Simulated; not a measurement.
**Eigenvalues along a path: LaNi**

```
CELL_PARAMETERS angstrom
1.93370 -5.44881 0.00000
1.93370 5.44881 0.00000
0.00000 0.00000 4.37881
ATOMIC_POSITIONS crystal
La 0.86581 0.13419 0.75000
La 0.13419 0.86581 0.25000
Ni 0.57372 0.42628 0.75000
Ni 0.42628 0.57372 0.25000
```

The cell comes from a relaxation on PAW files under the same functional, begun from a database entry that needn't be the ground state.

Level of theory: DFT with PBE, non-relativistic, in the program; a Γ-centred 10×10×8 k mesh, Fermi–Dirac smearing of 0.05 eV, no spin polarisation. LAPW: all electrons, basis error target 0.5 meV/atom.

This run: no relativity.

Spin polarisation is left out, though a magnetic state may lie lower.

Path points, in fractions of the reciprocal vectors: Γ (0.000, 0.000, 0.000), Y (-0.500, 0.500, 0.000), C0 (-0.281, 0.719, 0.000), Σ0 (0.281, 0.281, 0.000), Z (0.000, 0.000, 0.500), A0 (0.281, 0.281, 0.500), E0 (-0.281, 0.719, 0.500), T (-0.500, 0.500, 0.500). The distance column jumps between branches of the path. Levels in eV from the Fermi level; bands 29 to 65, counted from the lowest band of the run. The gap is zero, the pressure -0.10 GPa.

```
# k(1/Å) point b29 b30 b31 b32 b33 b34 b35 b36 b37 b38 b39 b40 b41 b42 b43 b44 b45 b46 b47 b48 b49 b50 b51 b52 b53 b54 b55 b56 b57 b58 b59 b60 b61 b62 b63 b64 b65
0.000 Γ -15.79 -15.36 -14.86 -14.75 -14.71 -14.63 -4.27 -3.29 -2.63 -2.51 -2.47 -2.36 -1.96 -1.61 -1.43 -1.41 -1.32 -1.31 0.21 0.61 0.62 0.67 0.76 0.77 0.80 0.81 0.83 0.89 0.91 0.97 0.98 1.00 1.01 1.30 1.67 2.60 2.69
0.144 - -15.75 -15.33 -14.89 -14.74 -14.72 -14.68 -4.16 -3.23 -2.70 -2.47 -2.44 -2.36 -2.00 -1.61 -1.42 -1.41 -1.31 -1.31 0.20 0.58 0.61 0.66 0.75 0.76 0.79 0.79 0.83 0.91 0.92 0.92 1.02 1.02 1.12 1.19 1.82 2.39 2.52
0.288 - -15.65 -15.27 -14.94 -14.83 -14.81 -14.67 -3.88 -3.05 -2.77 -2.42 -2.39 -2.38 -2.08 -1.59 -1.45 -1.40 -1.30 -1.29 0.19 0.51 0.55 0.66 0.72 0.73 0.76 0.77 0.80 0.91 0.96 0.96 1.04 1.04 1.06 1.35 1.90 2.02 2.42
0.432 - -15.50 -15.17 -15.02 -14.97 -14.92 -14.64 -3.63 -2.86 -2.68 -2.42 -2.39 -2.31 -2.15 -1.57 -1.48 -1.43 -1.30 -1.28 0.18 0.36 0.43 0.66 0.68 0.70 0.75 0.76 0.78 0.93 0.93 0.99 1.05 1.06 1.07 1.53 1.64 1.99 2.40
0.577 Y -15.37 -15.16 -15.06 -15.04 -14.98 -14.62 -3.55 -2.77 -2.54 -2.45 -2.40 -2.27 -2.18 -1.56 -1.50 -1.44 -1.33 -1.28 0.12 0.26 0.40 0.65 0.66 0.69 0.74 0.76 0.77 0.91 0.94 1.00 1.06 1.06 1.08 1.43 1.82 1.91 2.40
0.754 - -15.41 -15.16 -15.05 -15.04 -15.03 -14.70 -3.44 -2.67 -2.58 -2.37 -2.36 -2.25 -2.07 -1.65 -1.60 -1.41 -1.26 -1.12 0.13 0.26 0.32 0.61 0.66 0.67 0.73 0.76 0.77 0.91 0.94 1.01 1.01 1.06 1.07 1.35 1.58 1.95 2.53
0.932 - -15.53 -15.19 -15.12 -15.05 -15.00 -14.83 -3.27 -2.50 -2.44 -2.27 -2.21 -2.19 -1.88 -1.74 -1.68 -1.31 -1.24 -0.80 0.03 0.04 0.41 0.48 0.57 0.67 0.72 0.75 0.75 0.92 0.94 0.95 0.99 1.04 1.06 1.21 1.28 1.92 2.71
1.109 - -15.71 -15.34 -15.19 -15.07 -14.93 -14.84 -3.18 -2.32 -2.25 -2.18 -2.11 -1.99 -1.81 -1.74 -1.65 -1.24 -1.19 -0.50 -0.40 0.12 0.17 0.21 0.63 0.69 0.71 0.74 0.74 0.86 0.89 0.96 0.97 1.02 1.05 1.07 1.40 1.71 2.39
1.287 C0 -15.82 -15.50 -15.26 -15.10 -14.86 -14.77 -3.08 -2.33 -2.17 -2.04 -2.02 -1.82 -1.81 -1.77 -1.44 -1.27 -1.18 -0.62 -0.58 -0.47 -0.06 0.37 0.67 0.71 0.72 0.73 0.74 0.82 0.85 0.97 0.99 1.00 1.01 1.06 1.50 1.78 2.11
1.898 Σ0 -15.82 -15.50 -15.26 -15.10 -14.86 -14.77 -3.08 -2.33 -2.17 -2.04 -2.02 -1.82 -1.81 -1.77 -1.44 -1.27 -1.18 -0.62 -0.58 -0.47 -0.06 0.37 0.67 0.71 0.72 0.73 0.74 0.82 0.85 0.97 0.99 1.00 1.01 1.06 1.50 1.78 2.11
2.127 - -15.79 -15.52 -15.33 -15.18 -14.78 -14.67 -2.90 -2.31 -2.30 -2.05 -1.98 -1.95 -1.75 -1.67 -1.60 -1.41 -1.31 -1.03 -0.92 -0.26 0.11 0.59 0.63 0.71 0.72 0.74 0.77 0.81 0.84 0.98 0.98 1.00 1.02 1.09 1.35 2.13 2.36
2.356 - -15.71 -15.32 -15.26 -15.23 -14.73 -14.61 -3.23 -2.63 -2.47 -2.26 -2.19 -2.15 -1.98 -1.69 -1.49 -1.35 -1.32 -1.01 -0.76 0.20 0.33 0.57 0.73 0.73 0.75 0.76 0.77 0.84 0.89 0.92 0.96 1.00 1.04 1.30 1.57 1.78 2.61
2.584 - -15.76 -15.33 -15.02 -14.92 -14.72 -14.61 -3.95 -3.12 -2.53 -2.52 -2.33 -2.28 -1.97 -1.64 -1.46 -1.32 -1.31 -1.28 0.13 0.19 0.57 0.71 0.75 0.76 0.77 0.80 0.82 0.86 0.90 0.92 0.95 0.99 1.29 1.30 1.30 2.26 2.91
2.813 Γ -15.79 -15.36 -14.86 -14.75 -14.71 -14.63 -4.27 -3.29 -2.63 -2.51 -2.47 -2.36 -1.96 -1.61 -1.43 -1.41 -1.32 -1.31 0.21 0.61 0.62 0.67 0.76 0.77 0.80 0.81 0.83 0.89 0.91 0.97 0.98 1.00 1.01 1.30 1.67 2.60 2.69
2.992 - -15.75 -15.38 -14.86 -14.78 -14.75 -14.68 -4.08 -3.16 -2.66 -2.55 -2.31 -2.21 -1.97 -1.55 -1.47 -1.43 -1.36 -1.27 0.18 0.56 0.63 0.67 0.77 0.77 0.80 0.80 0.82 0.88 0.89 0.96 1.00 1.01 1.03 1.23 1.62 2.23 2.47
3.172 - -15.63 -15.41 -14.97 -14.84 -14.81 -14.76 -3.59 -2.91 -2.62 -2.33 -2.17 -1.98 -1.97 -1.74 -1.50 -1.43 -1.28 -1.06 0.05 0.45 0.65 0.69 0.72 0.78 0.79 0.79 0.84 0.84 0.88 0.92 0.98 1.01 1.04 1.19 1.45 1.57 2.23
3.351 - -15.45 -15.42 -15.17 -15.00 -14.82 -14.78 -2.96 -2.73 -2.36 -2.11 -2.07 -1.98 -1.96 -1.92 -1.56 -1.41 -1.27 -0.60 -0.35 0.53 0.53 0.68 0.75 0.78 0.80 0.82 0.83 0.86 0.87 0.88 0.93 1.02 1.05 1.15 1.20 1.34 1.68
3.530 Z -15.35 -15.35 -15.22 -15.22 -14.80 -14.80 -2.57 -2.57 -2.26 -2.26 -2.03 -2.03 -1.88 -1.88 -1.52 -1.52 -1.05 -1.05 0.15 0.15 0.67 0.67 0.78 0.78 0.81 0.81 0.87 0.87 0.87 0.87 1.01 1.01 1.05 1.05 1.19 1.19 1.65
3.759 - -15.36 -15.36 -15.19 -15.19 -14.91 -14.91 -2.78 -2.78 -2.11 -2.11 -1.95 -1.95 -1.88 -1.88 -1.51 -1.51 -1.03 -1.03 0.26 0.26 0.57 0.57 0.77 0.77 0.80 0.80 0.87 0.87 0.96 0.96 0.97 0.97 1.11 1.11 1.23 1.23 1.52
3.988 - -15.45 -15.45 -15.19 -15.19 -15.02 -15.02 -3.19 -3.19 -1.98 -1.98 -1.82 -1.82 -1.72 -1.72 -1.49 -1.49 -1.08 -1.08 0.31 0.31 0.63 0.63 0.73 0.73 0.78 0.78 0.85 0.85 0.90 0.90 1.02 1.02 1.04 1.04 1.35 1.35 1.80
4.216 - -15.61 -15.61 -15.29 -15.29 -14.91 -14.91 -3.42 -3.42 -2.02 -2.02 -1.74 -1.74 -1.55 -1.55 -1.46 -1.46 -1.18 -1.18 0.13 0.13 0.60 0.60 0.74 0.74 0.79 0.79 0.79 0.79 0.91 0.91 0.97 0.97 1.12 1.12 1.31 1.31 2.68
4.445 A0 -15.65 -15.65 -15.38 -15.38 -14.78 -14.78 -3.28 -3.28 -2.15 -2.15 -1.73 -1.73 -1.49 -1.49 -1.46 -1.46 -1.23 -1.23 0.08 0.08 0.47 0.47 0.70 0.70 0.78 0.78 0.83 0.83 0.93 0.93 0.95 0.95 1.14 1.14 1.37 1.37 2.90
5.057 E0 -15.65 -15.65 -15.38 -15.38 -14.78 -14.78 -3.28 -3.28 -2.15 -2.15 -1.73 -1.73 -1.49 -1.49 -1.46 -1.46 -1.23 -1.23 0.08 0.08 0.47 0.47 0.70 0.70 0.78 0.78 0.83 0.83 0.93 0.93 0.95 0.95 1.14 1.14 1.37 1.37 2.90
5.234 - -15.68 -15.68 -15.32 -15.32 -14.71 -14.71 -2.94 -2.94 -2.25 -2.25 -1.79 -1.79 -1.57 -1.57 -1.46 -1.46 -1.17 -1.17 -0.12 -0.12 0.49 0.49 0.68 0.68 0.78 0.78 0.87 0.87 0.92 0.92 0.96 0.96 1.02 1.02 1.73 1.73 2.59
5.412 - -15.77 -15.77 -15.11 -15.11 -14.66 -14.66 -2.55 -2.55 -2.28 -2.28 -1.96 -1.96 -1.61 -1.61 -1.49 -1.49 -1.12 -1.12 -0.45 -0.45 0.56 0.56 0.66 0.66 0.81 0.81 0.88 0.88 0.93 0.93 0.98 0.98 1.01 1.01 2.03 2.03 2.46
5.589 - -15.84 -15.84 -14.89 -14.89 -14.64 -14.64 -2.38 -2.38 -2.21 -2.21 -2.09 -2.09 -1.75 -1.75 -1.49 -1.49 -1.36 -1.36 -0.28 -0.28 0.63 0.63 0.66 0.66 0.81 0.81 0.84 0.84 0.95 0.95 1.02 1.02 1.14 1.14 1.81 1.81 2.73
5.767 T -15.87 -15.87 -14.80 -14.80 -14.65 -14.65 -2.36 -2.36 -2.20 -2.20 -2.04 -2.04 -1.92 -1.92 -1.48 -1.48 -1.44 -1.44 -0.09 -0.09 0.65 0.65 0.66 0.66 0.81 0.81 0.82 0.82 0.95 0.95 1.06 1.06 1.27 1.27 1.75 1.75 2.37
```

The run behind this (4 atoms in its input) took 2.1 min of wall time on 2 threads of Intel Xeon Platinum 8488C (Sapphire Rapids), with a peak memory of 1.6 GiB. Launch command: `dft run input.yaml --threads 2 --pin off --max-ram 6144MiB --backend cpu --events-out ev --progress --plain --runs-dir out`. The host was shared, so the time is rough. The program was a development build.
